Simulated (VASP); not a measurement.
**Input and output of a VASP r²SCAN single-point calculation on GaSb (strained zincblende)**

INCAR

```
LREAL = .FALSE.
LASPH = .TRUE.
ISMEAR = -1
SIGMA = 0.02
NBANDS = 16
ENCUT = 520
LWAVE = .FALSE.
LCHARG = .FALSE.
PREC = Accurate
NELM = 120
EDIFF = 1E-7
NSW = 0
ISIF = 2
ALGO = Normal
IBRION = -1
METAGGA = R2SCAN
```

KPOINTS

```
KPOINTS created by Atomic Simulation Environment
0
Gamma
8 8 8
0 0 0
```

KPOINTS_OPT

```
special points
6
Reciprocal
0.0000000000 0.0000000000 0.0000000000 1
-0.5000000000 -0.5000000000 0.0000000000 1
-0.3750000000 -0.3750000000 0.2500000000 1
-0.3750000000 0.0000000000 0.3750000000 1
0.0000000000 0.0000000000 0.5000000000 1
-0.5000000000 -0.2500000000 0.2500000000 1
```

POSCAR

```
Ga Sb
 1.0000000000000000
     0.0645878467000000    3.1304666458999999    3.1304666458999999
     3.1304666458999999    0.0645878467000000    3.1304666458999999
     3.1304666458999999    3.1304666458999999    0.0645878467000000
 Ga  Sb
   1   1
Cartesian
  0.0074339788605308  0.0074339788605308  0.0074339788605308
  1.5739463057644691  1.5739463057644691  1.5739463057644696
```

VASP ran with the recommended PBE PAW datasets (18 valence electrons in the cell).

Command

```
mpirun -np 1 vasp_std
```

From OUTCAR

```
k-points           NKPTS =     65   k-points in BZ     NKDIM =     65   number of bands    NBANDS=     16

   NELECT =      18.0000    total number of electrons

   dimension x,y,z NGX =    36 NGY =   36 NGZ =   36
   dimension x,y,z NGXF=    72 NGYF=   72 NGZF=   72

  energy-cutoff  :      520.00
  volume of cell :       59.46
      direct lattice vectors                 reciprocal lattice vectors
     0.064587847  3.130466646  3.130466646    -0.164750589  0.161420165  0.161420165
     3.130466646  0.064587847  3.130466646     0.161420165 -0.164750589  0.161420165
     3.130466646  3.130466646  0.064587847     0.161420165  0.161420165 -0.164750589

 k-points in reciprocal lattice and weights: KPOINTS created by Atomic Simulation Env
   0.00000000  0.00000000  0.00000000       0.002
   0.12500000  0.00000000 -0.00000000       0.012
   0.25000000  0.00000000 -0.00000000       0.012
   0.37500000  0.00000000  0.00000000       0.012
   0.50000000  0.00000000 -0.00000000       0.006
   0.12500000  0.12500000 -0.00000000       0.012
   0.25000000  0.12500000  0.00000000       0.023
   0.37500000  0.12500000 -0.00000000       0.023
   ...

 E-fermi :   4.4299

 k-point     1 :       0.0000    0.0000    0.0000
  band No.  band energies     occupation
      1     -11.1271      2.00000
      2     -11.1271      2.00000
      3     -11.1267      2.00000
      4     -11.0761      2.00000
      5     -11.0761      2.00000
      6      -7.3617      2.00000
      7       4.1241      2.00000
      8       4.3772      1.86567
      9       4.3772      1.86567
     10       4.4671      0.26867
     11       7.1543      0.00000
     12       7.3891      0.00000
     13       7.3891      0.00000
     14      10.6169      0.00000
     15      13.2601      0.00000
     16      13.2601      0.00000

 k-point     2 :       0.1250    0.0000   -0.0000
  band No.  band energies     occupation
      1     -11.1312      2.00000
      2     -11.1254      2.00000
      3     -11.1248      2.00000
      4     -11.0764      2.00000
      5     -11.0761      2.00000
      6      -7.1973      2.00000
      7       2.3606      2.00000
      8       3.9345      2.00000
      9       4.1133      2.00000
     10       5.4058      0.00000
     11       7.5119      0.00000
     12       7.7370      0.00000
     13       8.0417      0.00000
     14      11.4490      0.00000
     15      12.4374      0.00000
     16      12.5600      0.00000

 k-point     3 :       0.2500    0.0000   -0.0000
  band No.  band energies     occupation
      1     -11.1409      2.00000
      2     -11.1216      2.00000
      3     -11.1207      2.00000
      4     -11.0768      2.00000
      5     -11.0758      2.00000
      6      -6.7294      2.00000
      7       0.3092      2.00000
      8       3.4970      2.00000
      9       3.6400      2.00000
     10       5.2123      0.00000
     11       8.0604      0.00000
     12       8.2452      0.00000
     13       9.8050      0.00000
     14      11.9656      0.00000
     15      12.1675      0.00000
     16      12.4262      0.00000

 k-point     4 :       0.3750    0.0000    0.0000
  band No.  band energies     occupation
      1     -11.1503      2.00000
      2     -11.1183      2.00000
      3     -11.1171      2.00000
      4     -11.0768      2.00000
      5     -11.0750      2.00000
      6      -6.0818      2.00000
      7      -1.3504      2.00000
      8       3.1732      2.00000
      9       3.2843      2.00000
     10       4.9146      0.00000
     11       8.2438      0.00000
     12       8.3667      0.00000
     13      11.2776      0.00000
     14      12.1061      0.00000
     15      13.1571      0.00000
     16      13.4902      0.00000

 k-point     5 :       0.5000    0.0000   -0.0000
  band No.  band energies     occupation
      1     -11.1541      2.00000
      2     -11.1172      2.00000
      3     -11.1157      2.00000
      4     -11.0766      2.00000
      5     -11.0745      2.00000
      6      -5.6966      2.00000
      7      -2.0808      2.00000
      8       3.0587      2.00000
      9       3.1575      2.00000
     10       4.8025      0.00000
     11       8.2301      0.00000
     12       8.3401      0.00000
     13      11.1852      0.00000
     14      13.8843      0.00000
     15      14.4820      0.00000
     16      14.9216      0.00000

 k-point     6 :       0.1250    0.1250   -0.0000
  band No.  band energies     occupation
      1     -11.1340      2.00000
      2     -11.1239      2.00000
      3     -11.1234      2.00000
      4     -11.0774      2.00000
      5     -11.0755      2.00000
      6      -7.1458      2.00000
      7       2.2437      2.00000
      8       3.5612      2.00000
      9       3.7272      2.00000
     10       6.1020      0.00000
     11       7.0081      0.00000
     12       8.2090      0.00000
     13       8.3129      0.00000
     14      11.4854      0.00000
     15      11.7022      0.00000
     16      13.4671      0.00000

 k-point     7 :       0.2500    0.1250    0.0000
  band No.  band energies     occupation
      1     -11.1418      2.00000
      2     -11.1207      2.00000
      3     -11.1192      2.00000
      4     -11.0784      2.00000
      5     -11.0751      2.00000
      6      -6.7792      2.00000
      7       0.7361      2.00000
      8       3.0455      2.00000
      9       3.1788      2.00000
     10       6.2281      0.00000
     11       7.3745      0.00000
     12       8.8883      0.00000
     13       9.2577      0.00000
     14      11.3682      0.00000
     15      12.8587      0.00000
     16      13.2458      0.00000

 k-point     8 :       0.3750    0.1250   -0.0000
  band No.  band energies     occupation
      1     -11.1504      2.00000
      2     -11.1178      2.00000
      3     -11.1154      2.00000
      4     -11.0783      2.00000
      5     -11.0749      2.00000
      6      -6.1737      2.00000
      7      -0.9064      2.00000
      8       2.5247      2.00000
      9       2.8084      2.00000
     10       6.0168      0.00000
     11       7.9307      0.00000
     12       9.1027      0.00000
     13      10.0344      0.00000
     14      12.5858      0.00000
     15      13.0806      0.00000
     16      13.9701      0.00000

 k-point     9 :       0.5000    0.1250    0.0000
  band No.  band energies     occupation
      1     -11.1554      2.00000
      2     -11.1161      2.00000
      3     -11.1138      2.00000
      4     -11.0772      2.00000
      5     -11.0752      2.00000
      6      -5.6248      2.00000
      7      -1.9721      2.00000
      8       2.1360      2.00000
      9       2.7935      2.00000
     10       5.8215      0.00000
     11       8.0992      0.00000
     12       8.8812      0.00000
     13      11.4025      0.00000
     14      12.8347      0.00000
     15      14.1307      0.00000
     16      14.7680      0.00000

 k-point    10 :      -0.3750    0.1250    0.0000
  band No.  band energies     occupation
      1     -11.1542      2.00000
      2     -11.1163      2.00000
      3     -11.1147      2.00000
      4     -11.0772      2.00000
      5     -11.0753      2.00000
      6      -5.7556      2.00000
      7      -1.7362      2.00000
      8       2.0365      2.00000
      9       3.0493      2.00000
     10       5.8079      0.00000
     11       8.2899      0.00000
     12       8.6150      0.00000
     13      11.2850      0.00000
     14      12.5946      0.00000
     15      12.9683      0.00000
     16      14.6831      0.00000

 k-point    11 :      -0.2500    0.1250   -0.0000
  band No.  band energies     occupation
      1     -11.1472      2.00000
      2     -11.1191      2.00000
      3     -11.1174      2.00000
      4     -11.0778      2.00000
      5     -11.0752      2.00000
      6      -6.3806      2.00000
      7      -0.4077      2.00000
      8       2.2844      2.00000
      9       3.4970      2.00000
     10       5.9422      0.00000
     11       8.2297      0.00000
     12       8.4250      0.00000
     13       9.8579      0.00000
     14      11.6044      0.00000
     15      12.8178      0.00000
     16      14.2169      0.00000

 k-point    12 :      -0.1250    0.1250    0.0000
  band No.  band energies     occupation
      1     -11.1379      2.00000
      2     -11.1231      2.00000
      3     -11.1212      2.00000
      4     -11.0774      2.00000
      5     -11.0755      2.00000
      6      -6.9262      2.00000
      7       1.2194      2.00000
      8       2.9956      2.00000
      9       3.9379      2.00000
     10       5.8940      0.00000
     11       7.6722      0.00000
     12       7.8508      0.00000
     13       9.1929      0.00000
     14      11.5765      0.00000
     15      12.4750      0.00000
     16      12.6106      0.00000

 ...

  Total       -0.5292736     -0.5292736     -0.5292736     -0.3222861     -0.3222861     -0.3222861
  in kB      -14.2621355    -14.2621355    -14.2621355     -8.6845200     -8.6845200     -8.6845200
  external PRESSURE =     -14.2621355 kB  Pullay stress =       0.0000000 kB

 POSITION                                       TOTAL-FORCE (eV/Angst)
 -----------------------------------------------------------------------------------
      0.00743      0.00743      0.00743         0.002743      0.002743      0.002743
      1.57395      1.57395      1.57395        -0.002743     -0.002743     -0.002743
 -----------------------------------------------------------------------------------
    total drift:                                0.002096      0.002096      0.002096

  FREE ENERGIE OF THE ION-ELECTRON SYSTEM (eV)
  ---------------------------------------------------
  free  energy   TOTEN  =       -37.5826584971 eV

  energy  without entropy=      -37.5825891926  energy(sigma->0) =      -37.58262384
```

* gap between bands v and c: 0.09 eV
* least direct gap: 0.09 eV
* pressure: -1.4 GPa

Band v is the last that the valence electrons fill when counted band by band, and c is the next.

The run took about 2 min on one core of a shared host (Intel Xeon 6975P-C) and held 0.25 GiB at most.
